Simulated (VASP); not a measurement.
# Ti₄Al₁₁: saddle point by the improved dimer method

Ti₄Al₁₁, defect, 15 atoms in the cell. PBE, improved dimer method; PAW potentials Ti_sv, Al (PBE set).

Path: a Al atom hops into a neighbouring Al vacancy; Atoms free in the vibrations (from 0): 0, 1, 7, 11, 12.

## Input

INCAR.step1:
```
SYSTEM = Ti4Al11
ALGO = Normal
EDIFF = 1E-7
EDIFFG = -0.005
ENCUT = 300
IBRION = 2
ISIF = 2
ISMEAR = 1
ISYM = 0
KPAR = 8
LASPH = .True.
LCHARG = .False.
LREAL = .False.
LWAVE = .False.
NELM = 100
NSW = 100
POTIM = 0.5
PREC = Accurate
SIGMA = 0.1
```

INCAR.step2, as INCAR.step1 but for:
```
- EDIFF = 1E-7
- EDIFFG = -0.005
+ EDIFF = 1E-6
+ EDIFFG = -0.02
```

INCAR.step3, as INCAR.step2 but for:
```
- IBRION = 2
- ISIF = 2
- NSW = 100
- POTIM = 0.5
+ IBRION = 44
+ NSW = 600
```

INCAR.step4, as INCAR.step3 but for:
```
- EDIFF = 1E-6
- EDIFFG = -0.02
- IBRION = 44
- NSW = 600
+ EDIFF = 1E-7
+ IBRION = 5
+ NFREE = 2
+ NSW = 1
+ POTIM = 0.015
```

KPOINTS:
```
k-points
0
Gamma
  3 3 3
```

POSCAR.step1:
```
Ti4Al11
1.0
   -3.9556712500      3.9556712500      3.9556712500
    3.9556712500     -3.9556712500      3.9556712500
    3.9556712500      3.9556712500     -3.9556712500
Ti Al
4 11
Direct
    0.0000000000      0.0000000000      0.0000000000
    0.5000000000      0.5000000000      0.0000000000
    0.5000000000      0.0000000000      0.5000000000
    0.0000000000      0.5000000000      0.5000000000
    0.0000000000      0.7500000000      0.2500000000
    0.0000000000      0.2500000000      0.7500000000
    0.5000000000      0.7500000000      0.7500000000
    0.2500000000      0.5000000000      0.2500000000
    0.7500000000      0.0000000000      0.2500000000
    0.7500000000      0.5000000000      0.7500000000
    0.2500000000      0.0000000000      0.7500000000
    0.2500000000      0.2500000000      0.5000000000
    0.7500000000      0.7500000000      0.5000000000
    0.7500000000      0.2500000000      0.0000000000
    0.2500000000      0.7500000000      0.0000000000
```

POSCAR.step2:
```
Ti4Al11
1.0
   -3.9556712500      3.9556712500      3.9556712500
    3.9556712500     -3.9556712500      3.9556712500
    3.9556712500      3.9556712500     -3.9556712500
Ti Al
4 11
Direct
    0.0000000000      0.0000000000      0.0000000000
    0.5000000000      0.5000000000      0.0000000000
    0.5000000000      0.0000000000      0.5000000000
    0.0000000000      0.5000000000      0.5000000000
    0.0000000000      0.7500000000      0.2500000000
    0.0000000000      0.2500000000      0.7500000000
    0.5000000000      0.7500000000      0.7500000000
    0.5000000000      0.2500000000      0.2500000000
    0.7500000000      0.0000000000      0.2500000000
    0.7500000000      0.5000000000      0.7500000000
    0.2500000000      0.0000000000      0.7500000000
    0.2500000000      0.2500000000      0.5000000000
    0.7500000000      0.7500000000      0.5000000000
    0.7500000000      0.2500000000      0.0000000000
    0.2500000000      0.7500000000      0.0000000000
```

POSCAR.step3:
```
Ti4Al11                                 
1.0
   -3.9556712500      3.9556712500      3.9556712500
    3.9556712500     -3.9556712500      3.9556712500
    3.9556712500      3.9556712500     -3.9556712500
Ti Al
4 11
Direct
    0.9669277785      0.9952701788      0.9860179272
    0.4965773776      0.5130060600      0.9847397219
    0.4931975665      1.0042802972      0.5034253704
   -0.0027758732      0.5206570088      0.5180926044
    0.9926682125      0.7533638611      0.2513674410
   -0.0039853181      0.2575756621      0.7547974754
    0.4865858127      0.7607516803      0.7472148394
    0.3619782367      0.3808307611      0.2453631476
    0.7463312146      0.0181445080      0.2546881449
    0.7435218243      0.5054993273      0.7439511126
    0.2439202843      0.0120693176      0.7515289128
    0.2384570895      0.2563348847      0.4963115009
    0.7415989850      0.7485048714      0.4900493811
    0.7480596650      0.2609840202      0.0068036522
    0.2442319305      0.7636745300      0.0064730492

    0.0212167113     -0.0212085102      0.0000059431
    0.0212094630     -0.0212155392      0.0000072523
    0.0802162640     -0.0802213949      0.0589960054
    0.0802251009     -0.0802290690     -0.0590168766
    0.0443751437     -0.0209574483      0.0000001672
    0.0570606527     -0.0209409454     -0.0000036782
    0.0443751495     -0.0804806769      0.0000010602
   -0.6739422226      0.6739425748     -0.0000029977
    0.0209283266     -0.0443744574      0.0000140080
    0.0805135899     -0.0443745422      0.0000184065
    0.0209458148     -0.0570638732     -0.0000154124
    0.0804998456     -0.0805043199     -0.0000028131
    0.0805032056     -0.0804732678      0.0000008421
    0.0209346715     -0.0209338684      0.0126864986
    0.0209382835     -0.0209646621     -0.0126884054
```

POSCAR.step4:
```
Ti4Al11
1.0
   -3.9556712500      3.9556712500      3.9556712500
    3.9556712500     -3.9556712500      3.9556712500
    3.9556712500      3.9556712500     -3.9556712500
Ti Al
4 11
Selective dynamics
Direct
    0.9566602397      0.9737160907      0.9829591631  T T T
    0.5097589302      0.5265512955      0.9827882513  T T T
    0.4980601192      0.0150008102      0.5125556519  F F F
    0.9983275847      0.5152377412      0.5130026090  F F F
    0.0022727303      0.7538779014      0.2557714694  F F F
    0.0029593644      0.2680851148      0.7706374416  F F F
    0.4783928765      0.7458722035      0.7237307775  F F F
    0.3590651325      0.3762235634      0.2347693054  T T T
    0.7371951583      0.0193026348      0.2559862546  F F F
    0.7290963541      0.4953734391      0.7238609426  F F F
    0.2512144210      0.0199382874      0.7706678283  F F F
    0.2237981497      0.2406765946      0.4960854004  T T T
    0.7559460523      0.7728500993      0.4960979762  T T T
    0.7471523198      0.2640473631      0.0107783562  F F F
    0.2473953537      0.7641938297      0.0111328535  F F F
```

POSCAR.step5:
```
Ti4Al11
1.0
   -3.9556712500      3.9556712500      3.9556712500
    3.9556712500     -3.9556712500      3.9556712500
    3.9556712500      3.9556712500     -3.9556712500
Ti Al
4 11
Selective dynamics
Direct
    0.9806056454      0.9903030042      0.9903026677  T T T
    0.4999998639      0.5096947681      0.9903051110  T T T
    0.5000000656      0.9903055738      0.5096944735  F F F
    0.0193942443      0.5096970631      0.5096971343  F F F
    0.9999995138      0.7499997340      0.2499997947  F F F
    0.0000007705      0.2500004430      0.7500003178  F F F
    0.4999998365      0.7499995088      0.7500003328  F F F
    0.2520853314      0.4902136206      0.2422982450  T T T
    0.7479146368      0.0097858121      0.2577013052  F F F
    0.7479147269      0.4902134321      0.7381288731  F F F
    0.2520852243      0.0097869909      0.7618716382  F F F
    0.2520853874      0.2422986644      0.4902141510  T T T
    0.7479147978      0.7381281793      0.4902127751  T T T
    0.7479146838      0.2577020198      0.0097865709  F F F
    0.2520852716      0.7618711856      0.0097866097  F F F
```

Commands (each step's output is kept before the next begins):
```
cat potpaw_PBE.64/Ti_sv/POTCAR potpaw_PBE.64/Al/POTCAR > POTCAR
cp INCAR.step1 INCAR
cp POSCAR.step1 POSCAR
mpirun -np 8 vasp_std > vasp.out
cp INCAR.step2 INCAR
cp POSCAR.step2 POSCAR
mpirun -np 8 vasp_std > vasp.out
# the block under the positions in POSCAR is the starting axis: the straight line between the two relaxed ends
cp INCAR.step3 INCAR
cp POSCAR.step3 POSCAR
mpirun -np 8 vasp_std > vasp.out
# POSCAR: the saddle point
cp INCAR.step4 INCAR
cp POSCAR.step4 POSCAR
mpirun -np 8 vasp_std > vasp.out
# POSCAR: the relaxed minimum
cp POSCAR.step5 POSCAR
mpirun -np 8 vasp_std > vasp.out
```

## Result

- Barrier (eV): 0.909
- Barrier with zero-point energies (eV): 0.910
- Imaginary frequency (cm⁻¹): 128
- Imaginary modes at the saddle: 1
- Attempt frequency (THz): 3.1
- Force evaluations of the dimer: 28
- Largest force left (eV/Å): 0.0158

Vibrations (cm⁻¹; a negative value is imaginary):

| Mode | Minimum | Saddle |
|---|---|---|
| 1 | 317 | 422 |
| 2 | 312 | 340 |
| 3 | 306 | 324 |
| 4 | 281 | 289 |
| 5 | 275 | 286 |
| 6 | 265 | 278 |
| 7 | 246 | 269 |
| 8 | 233 | 259 |
| 9 | 222 | 215 |
| 10 | 219 | 211 |
| 11 | 206 | 210 |
| 12 | 206 | 186 |
| 13 | 180 | 182 |
| 14 | 178 | 141 |
| 15 | 152 | -128 |

Harmonic rate, classical:

| Temperature (K) | Jumps per second |
|---|---|
| 300 | 0.0017 |
| 600 | 7.3e+04 |
| 900 | 2.6e+07 |

The cell is TiAl3 (16 atoms) with one Al atom missing.

Limits: the cell holds 15 atoms, so the vacancy or interstitial meets its own images and the barrier isn't that of a lone defect; the attempt frequency counts five atoms alone, the hopping one and four around it, while all others are held.

VASP 6.6.1 took 872 s on 8 cores (Intel Xeon 6975P-C (Granite Rapids)), a shared host.
